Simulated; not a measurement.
The calculation used an electronic-structure code, DFT PBE, scalar-relativistic, plane waves, PAW. All cells share a 420 eV cutoff and Γ-centred k meshes spaced at most about 0.3 Å⁻¹ (about 0.25 or finer for metals, 2π included). No spin polarisation in the final relaxations.

All energies are static (0 K, no zero-point motion). All come from trial cells, and lower structures may exist.

Problem. Which of these relaxed structures of TaGe4 is the lowest in energy?
A. Space group Immm (No. 71), orthorhombic, a = 3.541 Å, b = 5.861 Å, c = 9.157 Å. Around Ta lie 8 Ge at 2.80 Å, 4 Ge at 3.45 Å and 2 Ta at 3.54 Å; around Ge lie 4 Ge at 2.47–2.71 Å, 2 Ta at 2.80 Å, 1 Ge at 3.39 Å, 1 Ta at 3.45 Å and 2 Ge at 3.54 Å.
B. Space group P-3m1 (No. 164), trigonal, a = 2.973 Å, c = 12.724 Å. Ta has 2 Ge at 2.67 Å and 6 Ta at 2.97 Å; Ge on its first site has 1 Ta at 2.67 Å and 9 Ge at 2.88–2.97 Å; Ge on its second site is surrounded by 9 Ge at 2.88–2.97 Å and 3 Ge at 3.26 Å.
C. Space group Pm-3m (No. 221), cubic, a = 5.027 Å. Ta is surrounded by 6 Ge at 2.51 Å; Ge on a site of symmetry m-3m is surrounded by 12 Ge at 3.55 Å (long against covalent radii, as for large ions); Ge on a site of symmetry 4/mmm has 2 Ta at 2.51 Å and 12 Ge at 3.55 Å.
D. Space group P-6m2 (No. 187), hexagonal, a = 5.150 Å, c = 4.821 Å. Ta is surrounded by 9 Ge at 2.82–2.97 Å; Ge on a site of symmetry mm2 has 4 Ge at 2.54–2.61 Å, 2 Ta at 2.82 Å and 2 Ge at 2.84 Å; Ge on a site of symmetry -6m2 is surrounded by 6 Ge at 2.84 Å and 3 Ta at 2.97 Å.

Solution. A. It has space group Immm (No. 71); the next, B, with space group P-3m1 (No. 164), lies 228 meV/atom higher. Counting Ge atoms around Ta (those within 1.25 times the shortest such distance or 1.15 times the sum of covalent radii; a plus sign parts nearer from farther groups), the lowest has Ta 8+4 and the next has Ta 2. The lowest holds Ge–Ge bonds in all directions (shortest 2.47 Å); in the next the shortest Ge–Ge distance is 2.88 Å, near bonding range too. Even the lowest lies +0.24 eV/atom against the elements.

Spin–orbit coupling, which can matter for Ta, is left out. Cells relaxed within their symmetry can be saddle points. Some structure types and database cells were kept out of the candidates from the start, so a known form may be missing.

Cost: 4 of the runs behind this (PBE cell relaxation; inputs of 5 atoms) took 47 s to 4.5 min of wall time each, on one thread of Arm Neoverse V2. Launch command: `dft run input.yaml --threads 1 --pin off --max-ram 2560MiB --backend cpu --events-out ev --progress --plain --runs-dir out`. The hosts were shared with other jobs. The program was a development build.
